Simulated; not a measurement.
## Sr3Te: from a trial structure to a relaxed crystal

The calculation used DFT PBE, scalar-relativistic, plane waves, PAW. Cutoff 420 eV, Γ-centred k mesh, Gaussian smearing, no spin polarisation in the final step.

The start puts Sr3Te on the A15 structure type (Pm-3n, No. 223), with Te in place of Si, Sr in place of Cr, at a guessed volume.

```
Sr Te
1.0
     6.46979    0.00000    0.00000
     0.00000    6.46979    0.00000
     0.00000    0.00000    6.46979
Sr Te
6 2
Direct
  0.00000 0.50000 0.25000
  0.00000 0.50000 0.75000
  0.25000 0.00000 0.50000
  0.75000 0.00000 0.50000
  0.50000 0.75000 0.00000
  0.50000 0.25000 0.00000
  0.00000 0.00000 0.00000
  0.50000 0.50000 0.50000
```

Cell and atoms relax at zero pressure; the relaxation can't lower the symmetry of the start. After a coarse first stage the cell is made exact in the group found at 0.06 Å.

Formation energies are uncorrected and refer to the elements' standard structures at the same level.

Question: Which crystal results?

Answer: It keeps Pm-3n (No. 223). The result has the A15 structure. Conventional cell: a = 6.987 Å. Sr is coordinated by 2 Sr at 3.49 Å, 4 Te at 3.91 Å and 8 Sr at 4.28 Å; Te has 12 Sr at 3.91 Å.

```cif
data_structure
_symmetry_space_group_name_H-M 'Pm-3n'
_symmetry_Int_Tables_number 223
_cell_length_a 6.9871
_cell_length_b 6.9871
_cell_length_c 6.9871
_cell_angle_alpha 90.000
_cell_angle_beta 90.000
_cell_angle_gamma 90.000
_cell_volume 341.11
loop_
_atom_site_label
_atom_site_type_symbol
_atom_site_symmetry_multiplicity
_atom_site_Wyckoff_symbol
_atom_site_fract_x
_atom_site_fract_y
_atom_site_fract_z
_atom_site_occupancy
Sr1 Sr 6 c 0.00000 0.50000 0.25000 1
Te1 Te 2 a 0.00000 0.00000 0.00000 1
```

Question: What are its volume, energy, density and gap?

Answer: The volume per atom is 42.64 Å³, the density is 3.80 g/cm³ and the energy over the elements is -0.39 eV/atom. The gap on the 6×6×6 mesh is 0 eV (a metal).

The final run used a 6×6×6 mesh on its 8-atom cell and 0.10 eV smearing. For metals, differences of a few meV/atom aren't resolved. Spin–orbit coupling is left out. A structure relaxed within its symmetry needn't be a true minimum.

Cost: 3 runs of about 2.4 core-minutes in all, on Arm Neoverse V2 (shared hosts).